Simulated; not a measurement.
# Mo3S4 — coordination and 33S quadrupole coupling

Cell: a COD entry, ions relaxed with PBE at fixed cell.

Space group R-3:H (No. 148); a = 9.2000, c = 10.8800 Å, γ = 120.00°.

| site | Wyckoff | site symmetry | x | y | z |
| --- | --- | --- | --- | --- | --- |
| Mo | 18f | 1 | 0.8225 | 0.8385 | 0.3894 |
| S7 | 6c | 3. | 0.0000 | 0.0000 | 0.2194 |
| S9 | 18f | 1 | 0.9690 | 0.6825 | 0.4182 |

One atom of each set is listed; the run and its k-mesh use a cell of 14 atoms with edges of 6.43, 6.43, 6.43 Å.

Computed with an electronic-structure code: DFT, PBE, plane waves and PAW, with spin–orbit coupling, 420 eV cutoff, Γ-centred 6×6×6 k-points, Fermi–Dirac smearing 0.05 eV.

Q(33S) = -69.40 mb.

Problem. Rank these S sites by |C_Q|, smallest first.
A. S9: 4 Mo at 2.42–2.45 Å
B. S7: 3 Mo at 2.42 Å

Solution. B (2.00 MHz, η = 0.00), A (7.15 MHz, η = 0.88).

An axis of threefold or higher order runs through S7, so V_zz lies along it and η is zero.

With no gap above 0.1 eV, as in a metal, the gradients converge slowly in k; expect changes of a tenth or more on a denser mesh.

Timing: the run behind this (14 atoms in its input) needed 3.4 min of wall time on 4 threads of Intel Xeon Platinum 8259CL (Skylake/Cascade Lake), with a peak memory of 3.9 GiB. The host was shared with other jobs. The program was a development build.
